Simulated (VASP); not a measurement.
# CuI: kinetic-energy density

CuI, F-43m (no. 216), 2 atoms in the cell. PBE; PAW potentials I, Cu (PBE set).

## Input

INCAR:
```
PREC = Accurate
ENCUT = 520
EDIFF = 1E-7
ISMEAR = 0
SIGMA = 0.02
LREAL = F
LASPH = T
ALGO = Normal
NELM = 100
ISIF = 2
LWAVE = F
LCHARG = T
LTAU = T
```

KPOINTS:
```
k-points
0
Gamma
  6 6 6
```

POSCAR:
```
CuI
1.0
    0.0000000000      3.0315000000      3.0315000000
    3.0315000000      0.0000000000      3.0315000000
    3.0315000000      3.0315000000      0.0000000000
I Cu
1 1
Direct
    0.0000000000      0.0000000000      0.0000000000
    0.7500000000      0.7500000000      0.7500000000
```

Commands:
```
cat potpaw_PBE.64/I/POTCAR potpaw_PBE.64/Cu/POTCAR > POTCAR
mpirun -np 1 vasp_std > vasp.out
```

## Result

- Kinetic energy of the pseudo orbitals (eV): 248.49

VASP 6.6.1 took 11 s on 1 core (Intel Xeon Platinum 8488C (Sapphire Rapids)), a shared host.
